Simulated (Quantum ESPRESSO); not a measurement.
# CaO, rock salt type, strained in the (001) plane, stepped through biaxial strain in the plane, part 3 of 6

What law, if any, do the results for CaO, rock salt type, strained in the (001) plane follow against biaxial strain in the plane?

Quantum ESPRESSO 7.5; plane-wave DFT, PBE, GBRV ultrasoft pseudopotentials.

So far. Step 2 (Variable-cell relaxation of the reference):  The last row is no step: it is a fresh SCF in the final cell with a new plane-wave basis, +0 meV from the row before. Step 3 (Variable-cell relaxation, -4 %):  The last row is no step: it is a fresh SCF in the final cell with a new plane-wave basis, -1 meV from the row before.

**5. Complex band structure, -4 %**

Level of this step: complex band structure by pwcond; plane-wave DFT, PBE, GBRV ultrasoft pseudopotentials (Quantum ESPRESSO).

pwcond with ikind = 0 solves for the decaying states at each energy.

The input, m0.cbs.in:

```
&inputcond
  outdir = './out'
  prefixl = 'm0.scf'
  band_file = 'm0.cbs'
  ikind = 0
  ewind = 4.0
  epsproj = 1e-05
  nz1 = 7
  energy0 = 6.0
  denergy = -0.15
/
3
  0.00000000 0.00000000 1.00000000
  0.50000000 0.00000000 1.00000000
  0.50000000 0.50000000 1.00000000
48
```

Run with:

```sh
$ OMP_NUM_THREADS=1 mpirun -n 4 pwcond.x -in m0.cbs.in > m0.cbs.out
```

Log:

```text
[banner, memory and clock lines left out]
Program PWCOND v.7.5 starts

          URL

     ./out/m0.scf.save/

     IMPORTANT: XC functional enforced from input :
     Exchange-correlation= PBE
                           (   1   4   3   4   0   0   0)
     Any further DFT definition will be discarded
     Please, verify this is what you really want

     Check: negative core charge=   -0.000003
     Reading collected, re-writing distributed wavefunctions

===== INPUT FILE containing the left lead =====

     GEOMETRY:

     lattice parameter (alat)  =       6.1954  a.u.
     the volume                =     359.1345 (a.u.)^3
     the cross section         =      38.3834 (a.u.)^2
     l of the unit cell        =       1.5102 (alat)
     number of atoms/cell      =            4
     number of atomic types    =            2

     crystal axes: (cart. coord. in units of alat)
               a(1) = (  1.0000  0.0000  0.0000 )
               a(2) = (  0.0000  1.0000  0.0000 )
               a(3) = (  0.0000  0.0000  1.5102 )

   Cartesian axes

     site n.     atom                  positions (alat units)
          1        Ca     tau(  1)=(  0.0000  0.0000  1.5102  )
          2        O      tau(  2)=(  0.5000  0.5000  1.5102  )
          3        Ca     tau(  3)=(  0.5000  0.5000  0.7551  )
          4        O      tau(  4)=(  0.0000  0.0000  0.7551  )

     nr1s                      =           25
     nr2s                      =           25
     nr3s                      =           40
     nr1sx                     =           25
     nr2sx                     =           25
     nr3sx                     =           40
     nr1                       =           27
     nr2                       =           27
     nr3                       =           45
     nr1x                      =           27
     nr2x                      =           27
     nr3x                      =           45

 _______________________________
  Radii of nonlocal spheres:

     type       ibeta     ang. mom.          radius (alat units)
       Ca         1         0                    0.3248
       Ca         2         0                    0.3248
       Ca         3         1                    0.3248
       Ca         4         1                    0.3248
       Ca         5         2                    0.3248
       Ca         6         2                    0.3248
       O          1         0                    0.2022
       O          2         0                    0.2022
       O          3         1                    0.2022
       O          4         1                    0.2022
       O          5         2                    0.2022
----- General information -----

----- Complex band structure calculation -----

     nrx                       =           25
     nry                       =           25
     nz1                       =            7

     energy0               =         6.0E+00
     denergy               =        -1.5E-01
     nenergy               =         48
     ecut2d                =         4.0E+01
     ewind                 =         4.0E+00
     epsproj               =         1.0E-05

     number of k_|| points=    3
                       cryst. coord.
        k(    1) = (   0.0000000   0.0000000), wk =   0.3333333
        k(    2) = (   0.5000000   0.0000000), wk =   0.3333333
        k(    3) = (   0.5000000   0.5000000), wk =   0.3333333
----- Information about left lead -----

     nocros                   =           31
     noins                    =           31
     norb                     =           93
     norbf                    =           93
     nrz                      =           40

      iorb      type   ibeta   ang. mom.   m       position (alat)
        1        1       1        0        1   taunew(   1)=(  0.0000  0.0000  0.0000)
        2        1       2        0        1   taunew(   2)=(  0.0000  0.0000  0.0000)
        3        1       3        1        1   taunew(   3)=(  0.0000  0.0000  0.0000)
        4        1       3        1        2   taunew(   4)=(  0.0000  0.0000  0.0000)
        5        1       3        1        3   taunew(   5)=(  0.0000  0.0000  0.0000)
        6        1       4        1        1   taunew(   6)=(  0.0000  0.0000  0.0000)
        7        1       4        1        2   taunew(   7)=(  0.0000  0.0000  0.0000)
        8        1       4        1        3   taunew(   8)=(  0.0000  0.0000  0.0000)
        9        1       5        2        1   taunew(   9)=(  0.0000  0.0000  0.0000)
       10        1       5        2        2   taunew(  10)=(  0.0000  0.0000  0.0000)
       11        1       5        2        3   taunew(  11)=(  0.0000  0.0000  0.0000)
       12        1       5        2        4   taunew(  12)=(  0.0000  0.0000  0.0000)
       13        1       5        2        5   taunew(  13)=(  0.0000  0.0000  0.0000)
       14        1       6        2        1   taunew(  14)=(  0.0000  0.0000  0.0000)
       15        1       6        2        2   taunew(  15)=(  0.0000  0.0000  0.0000)
       16        1       6        2        3   taunew(  16)=(  0.0000  0.0000  0.0000)
       17        1       6        2        4   taunew(  17)=(  0.0000  0.0000  0.0000)
       18        1       6        2        5   taunew(  18)=(  0.0000  0.0000  0.0000)
       19        2       1        0        1   taunew(  19)=(  0.5000  0.5000  0.0000)
       20        2       2        0        1   taunew(  20)=(  0.5000  0.5000  0.0000)
       21        2       3        1        1   taunew(  21)=(  0.5000  0.5000  0.0000)
       22        2       3        1        2   taunew(  22)=(  0.5000  0.5000  0.0000)
       23        2       3        1        3   taunew(  23)=(  0.5000  0.5000  0.0000)
       24        2       4        1        1   taunew(  24)=(  0.5000  0.5000  0.0000)
       25        2       4        1        2   taunew(  25)=(  0.5000  0.5000  0.0000)
       26        2       4        1        3   taunew(  26)=(  0.5000  0.5000  0.0000)
       27        2       5        2        1   taunew(  27)=(  0.5000  0.5000  0.0000)
       28        2       5        2        2   taunew(  28)=(  0.5000  0.5000  0.0000)
       29        2       5        2        3   taunew(  29)=(  0.5000  0.5000  0.0000)
       30        2       5        2        4   taunew(  30)=(  0.5000  0.5000  0.0000)
       31        2       5        2        5   taunew(  31)=(  0.5000  0.5000  0.0000)
       32        1       1        0        1   taunew(  32)=(  0.5000  0.5000  0.7551)
       33        1       2        0        1   taunew(  33)=(  0.5000  0.5000  0.7551)
       34        1       3        1        1   taunew(  34)=(  0.5000  0.5000  0.7551)
       35        1       3        1        2   taunew(  35)=(  0.5000  0.5000  0.7551)
       36        1       3        1        3   taunew(  36)=(  0.5000  0.5000  0.7551)
       37        1       4        1        1   taunew(  37)=(  0.5000  0.5000  0.7551)
       38        1       4        1        2   taunew(  38)=(  0.5000  0.5000  0.7551)
       39        1       4        1        3   taunew(  39)=(  0.5000  0.5000  0.7551)
       40        1       5        2        1   taunew(  40)=(  0.5000  0.5000  0.7551)
       41        1       5        2        2   taunew(  41)=(  0.5000  0.5000  0.7551)
       42        1       5        2        3   taunew(  42)=(  0.5000  0.5000  0.7551)
       43        1       5        2        4   taunew(  43)=(  0.5000  0.5000  0.7551)
       44        1       5        2        5   taunew(  44)=(  0.5000  0.5000  0.7551)
       45        1       6        2        1   taunew(  45)=(  0.5000  0.5000  0.7551)
       46        1       6        2        2   taunew(  46)=(  0.5000  0.5000  0.7551)
       47        1       6        2        3   taunew(  47)=(  0.5000  0.5000  0.7551)
       48        1       6        2        4   taunew(  48)=(  0.5000  0.5000  0.7551)
       49        1       6        2        5   taunew(  49)=(  0.5000  0.5000  0.7551)
       50        2       1        0        1   taunew(  50)=(  0.0000  0.0000  0.7551)
       51        2       2        0        1   taunew(  51)=(  0.0000  0.0000  0.7551)
       52        2       3        1        1   taunew(  52)=(  0.0000  0.0000  0.7551)
       53        2       3        1        2   taunew(  53)=(  0.0000  0.0000  0.7551)
       54        2       3        1        3   taunew(  54)=(  0.0000  0.0000  0.7551)
       55        2       4        1        1   taunew(  55)=(  0.0000  0.0000  0.7551)
       56        2       4        1        2   taunew(  56)=(  0.0000  0.0000  0.7551)
       57        2       4        1        3   taunew(  57)=(  0.0000  0.0000  0.7551)
       58        2       5        2        1   taunew(  58)=(  0.0000  0.0000  0.7551)
       59        2       5        2        2   taunew(  59)=(  0.0000  0.0000  0.7551)
       60        2       5        2        3   taunew(  60)=(  0.0000  0.0000  0.7551)
       61        2       5        2        4   taunew(  61)=(  0.0000  0.0000  0.7551)
       62        2       5        2        5   taunew(  62)=(  0.0000  0.0000  0.7551)
       63        1       1        0        1   taunew(  63)=(  0.0000  0.0000  1.5102)
       64        1       2        0        1   taunew(  64)=(  0.0000  0.0000  1.5102)
       65        1       3        1        1   taunew(  65)=(  0.0000  0.0000  1.5102)
       66        1       3        1        2   taunew(  66)=(  0.0000  0.0000  1.5102)
       67        1       3        1        3   taunew(  67)=(  0.0000  0.0000  1.5102)
       68        1       4        1        1   taunew(  68)=(  0.0000  0.0000  1.5102)
       69        1       4        1        2   taunew(  69)=(  0.0000  0.0000  1.5102)
       70        1       4        1        3   taunew(  70)=(  0.0000  0.0000  1.5102)
       71        1       5        2        1   taunew(  71)=(  0.0000  0.0000  1.5102)
       72        1       5        2        2   taunew(  72)=(  0.0000  0.0000  1.5102)
       73        1       5        2        3   taunew(  73)=(  0.0000  0.0000  1.5102)
       74        1       5        2        4   taunew(  74)=(  0.0000  0.0000  1.5102)
       75        1       5        2        5   taunew(  75)=(  0.0000  0.0000  1.5102)
       76        1       6        2        1   taunew(  76)=(  0.0000  0.0000  1.5102)
       77        1       6        2        2   taunew(  77)=(  0.0000  0.0000  1.5102)
       78        1       6        2        3   taunew(  78)=(  0.0000  0.0000  1.5102)
       79        1       6        2        4   taunew(  79)=(  0.0000  0.0000  1.5102)
       80        1       6        2        5   taunew(  80)=(  0.0000  0.0000  1.5102)
       81        2       1        0        1   taunew(  81)=(  0.5000  0.5000  1.5102)
       82        2       2        0        1   taunew(  82)=(  0.5000  0.5000  1.5102)
       83        2       3        1        1   taunew(  83)=(  0.5000  0.5000  1.5102)
       84        2       3        1        2   taunew(  84)=(  0.5000  0.5000  1.5102)
       85        2       3        1        3   taunew(  85)=(  0.5000  0.5000  1.5102)
       86        2       4        1        1   taunew(  86)=(  0.5000  0.5000  1.5102)
       87        2       4        1        2   taunew(  87)=(  0.5000  0.5000  1.5102)
       88        2       4        1        3   taunew(  88)=(  0.5000  0.5000  1.5102)
       89        2       5        2        1   taunew(  89)=(  0.5000  0.5000  1.5102)
       90        2       5        2        2   taunew(  90)=(  0.5000  0.5000  1.5102)
       91        2       5        2        3   taunew(  91)=(  0.5000  0.5000  1.5102)
       92        2       5        2        4   taunew(  92)=(  0.5000  0.5000  1.5102)
       93        2       5        2        5   taunew(  93)=(  0.5000  0.5000  1.5102)
 ngper, shell number =          121          20
 ngper, n2d =          121          76
---  E-Ef =    6.0000000  k =    0.0000000   0.0000000
---  ie =          1  ik =          1
 Nchannels of the left tip =            1
 Right moving states:
   k1(2pi/a)   k2(2pi/a)   E-Ef (eV)
   0.2674821   0.0000000   6.0000000
 Left moving states:
   k1(2pi/a)   k2(2pi/a)   E-Ef (eV)
  -0.2674823   0.0000000   6.0000000

---  E-Ef =    5.8500000  k =    0.0000000   0.0000000
---  ie =          2  ik =          1
 Nchannels of the left tip =            2
 Right moving states:
   k1(2pi/a)   k2(2pi/a)   E-Ef (eV)
  -0.1382363   0.0000000   5.8500000
   0.2434781   0.0000000   5.8500000
 Left moving states:
   k1(2pi/a)   k2(2pi/a)   E-Ef (eV)
   0.1382363   0.0000000   5.8500000
  -0.2434783   0.0000000   5.8500000
[... further energies and points left out ...]
---  E-Ef =   -0.9000000  k =    0.5000000   0.5000000
---  ie =         47  ik =          3
 Nchannels of the left tip =            4
 Right moving states:
   k1(2pi/a)   k2(2pi/a)   E-Ef (eV)
  -0.2362407   0.0000000  -0.9000000
  -0.2365309  -0.0000000  -0.9000000
  -0.4432194   0.0000000  -0.9000000
  -0.4432194   0.0000000  -0.9000000
 Left moving states:
   k1(2pi/a)   k2(2pi/a)   E-Ef (eV)
   0.2362407   0.0000000  -0.9000000
   0.2365309  -0.0000000  -0.9000000
   0.4432195  -0.0000000  -0.9000000
   0.4432195  -0.0000000  -0.9000000

---  E-Ef =   -1.0500000  k =    0.5000000   0.5000000
---  ie =         48  ik =          3
 Nchannels of the left tip =            4
 Right moving states:
   k1(2pi/a)   k2(2pi/a)   E-Ef (eV)
  -0.3030606   0.0000000  -1.0500000
  -0.3033771  -0.0000000  -1.0500000
   0.4098802  -0.0000000  -1.0500000
   0.4098802  -0.0000000  -1.0500000
 Left moving states:
   k1(2pi/a)   k2(2pi/a)   E-Ef (eV)
   0.3030606   0.0000000  -1.0500000
   0.3033771  -0.0000000  -1.0500000
  -0.4098801  -0.0000000  -1.0500000
  -0.4098801  -0.0000000  -1.0500000

Note: The following floating-point exceptions are signalling: IEEE_UNDERFLOW_FLAG IEEE_DENORMAL
Note: The following floating-point exceptions are signalling: IEEE_UNDERFLOW_FLAG IEEE_DENORMAL
Note: The following floating-point exceptions are signalling: IEEE_UNDERFLOW_FLAG IEEE_DENORMAL
Note: The following floating-point exceptions are signalling: IEEE_UNDERFLOW_FLAG IEEE_DENORMAL
```

Elapsed: 45 s, on 4 MPI ranks of Intel Xeon Platinum 8375C at 2.90GHz (Ice Lake), shared host; peak memory 0.25 GiB; 3 min of CPU time.

K across = (0, 0) in the cell's reciprocal vectors; values within 0.0025 1/Å of each other count once, columns are sorted by size at each energy, a dash where no further value was kept. Im kz of the slowest decaying states against energy, zero at the highest filled level of the SCF mesh:

```
energy (eV)  decay 1 (Å⁻¹)  decay 2 (Å⁻¹)  decay 3 (Å⁻¹)
      -1.05          0.374          0.873           1.25
      -0.75          0.435          0.769           1.22
      -0.45          0.478          0.585           1.18
       0.00          0.122          0.524          0.817
       0.30          0.191          0.446          0.547
       0.60          0.232          0.551          0.566
       0.90          0.259          0.581          0.606
       1.35          0.284          0.599          0.648
       1.65          0.294          0.609          0.662
       1.95          0.299          0.616          0.668
       2.25          0.301          0.622          0.668
       2.70          0.295          0.616          0.627
       3.00          0.287          0.523           0.63
       3.30          0.274          0.406           0.63
       3.60          0.228          0.257          0.616
       4.05          0.218          0.583          0.627
       4.35           0.18          0.556          0.624
       4.65           0.12          0.524           0.62
       4.95          0.488          0.614            0.9
       5.40           0.42          0.603          0.815
       5.70          0.363          0.593          0.755
       6.00          0.014          0.289          0.582
```

K across = (1/2, 0) in the cell's reciprocal vectors; values within 0.0025 1/Å of each other count once, columns are sorted by size at each energy, a dash where no further value was kept. Im kz of the slowest decaying states against energy, zero at the highest filled level of the SCF mesh:

```csv
energy (eV),decay 1 (Å⁻¹),decay 2 (Å⁻¹),decay 3 (Å⁻¹)
-1.05,0.212,0.562,0.574
-0.75,0.362,0.632,0.696
-0.45,0.422,0.673,0.765
0.00,0.473,0.71,0.823
0.30,0.495,0.725,0.847
0.60,0.512,0.733,0.864
0.90,0.524,0.738,0.875
1.35,0.539,0.737,0.884
1.65,0.545,0.732,0.886
1.95,0.55,0.725,0.885
2.25,0.553,0.714,0.882
2.70,0.556,0.694,0.874
3.00,0.556,0.677,0.866
3.30,0.556,0.656,0.857
3.60,0.556,0.631,0.846
4.05,0.571,0.825,1.56
4.35,0.553,0.81,1.53
4.65,0.532,0.792,1.49
4.95,0.508,0.773,1.45
5.40,0.464,0.739,1.39
5.70,0.429,0.714,1.35
6.00,0.384,0.685,1.30
```

K across = (1/2, 1/2) in the cell's reciprocal vectors; values within 0.0025 1/Å of each other count once, columns are sorted by size at each energy, a dash where no further value was kept. Table of Im kz of the slowest decaying states by energy, zero at the highest filled level of the SCF mesh:

```csv
energy (eV),decay 1 (Å⁻¹),decay 2 (Å⁻¹),decay 3 (Å⁻¹)
-1.05,0.898,2.08,2.44
-0.75,1.01,2.06,2.43
-0.60,1.04,2.05,2.42
-0.30,0.169,0.211,1.09
-0.15,0.258,1.11,2.01
0.00,0.294,0.31,1.13
0.15,0.323,0.344,1.15
0.45,0.366,0.386,1.17
0.60,0.383,0.398,1.18
0.90,0.411,1.2,1.93
1.20,0.413,0.433,1.21
1.35,0.41,0.442,1.22
1.65,0.399,0.456,1.23
1.80,0.39,0.462,1.24
2.10,0.368,0.472,1.24
2.40,0.337,0.48,1.25
2.55,0.319,0.482,1.25
2.85,0.273,0.486,1.25
3.15,0.211,0.488,1.25
3.30,0.168,0.489,1.26
3.60,0.488,1.26,1.68
3.75,0.487,1.26,1.66
4.05,0.484,1.25,1.63
4.35,0.479,1.25,1.60
4.50,0.476,1.25,1.58
4.80,0.469,1.25,1.55
5.10,0.459,1.24,1.51
5.25,0.454,1.24,1.49
5.55,0.442,1.24,1.45
5.70,0.435,1.23,1.43
6.00,0.419,1.23,1.39
```

(Continued in part 4 of 6.)

[Logs are printed without paths, hosts, clocks, repeated set-up lines and the standing remarks that a program may print on its own settings, such as how far it seeks lower states.]

[Hosts, paths, dates, database ids (printed as entryN), source tags and the programs' standing remarks are cut or masked in the printed files.]

[Maps of the electrostatic potential energy from the unnamed code leave out the sawtooth potential of an applied field or a dipole correction, so their vacuum need not be flat; planar profiles and work functions include it.]
